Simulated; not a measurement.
# AgBr: the cost of one run

Method: DFT PBE, scalar-relativistic, plane waves, PAW.

3 further runs of the same task are left out: 3 set aside as unsound or not needed.

**1. The system as given**

Symmetry: Fm-3m, No. 225, cubic system. The conventional cell has a = 5.784 Å, b = 5.784 Å, c = 5.784 Å, α = 90.00°, β = 90.00°, γ = 90.00°. Ag (site symmetry m-3m) has 6 Br at 2.89 Å as nearest neighbours. Around Br (site symmetry m-3m) lie 6 Ag at 2.89 Å.

Coordinates:

```
Ag Br
1.0
     0.00000    2.89217    2.89217
     2.89217    0.00000    2.89217
     2.89217    2.89217    0.00000
Ag Br
1 1
Cartesian
  0.0000 0.0000 0.0000
  2.8922 2.8922 2.8922
```

This is candidate A: structure listed in a database for this formula (Fm-3m, No. 225).

(A quick probe on a coarse mesh, which set the mesh and smearing, is not shown.)

**3. Full relaxation (candidate A)**

input.yaml

```yaml
crystal:
  lattice:
    - [0.0, 2.8921694793, 2.8921694793]
    - [2.8921694793, 0.0, 2.8921694793]
    - [2.8921694793, 2.8921694793, 0.0]
  atoms:
    - { symbol: Ag, position: [0.0, 0.0, 0.0] }
    - { symbol: Br, position: [0.5, 0.5, 0.5] }
basis:
  ecutwfc: 420
kpoints:
  mp_grid: { grid: [8, 8, 8] }
hamiltonian:
  xc: pbe
scf:
  occupations: { method: gaussian, width: 0.02 }
output:
  forces: true
  stress: true
  eigenvalues: true
relax:
  adjacent_minimum: "off"
  f_tol: 0.01
  max_steps: 80
  cell: { stress_tol: 0.05 }
```

Run with:

```console
$ dft run input.yaml --threads 1 --pin off --max-ram 2560MiB --backend cpu --events-out ev --progress --plain --runs-dir out
```

**Question.** How long does this run take on 1 thread of Arm Neoverse V2, shared host, and how much memory does it need?

About 5.4 s, with a peak of 0.31 GiB.
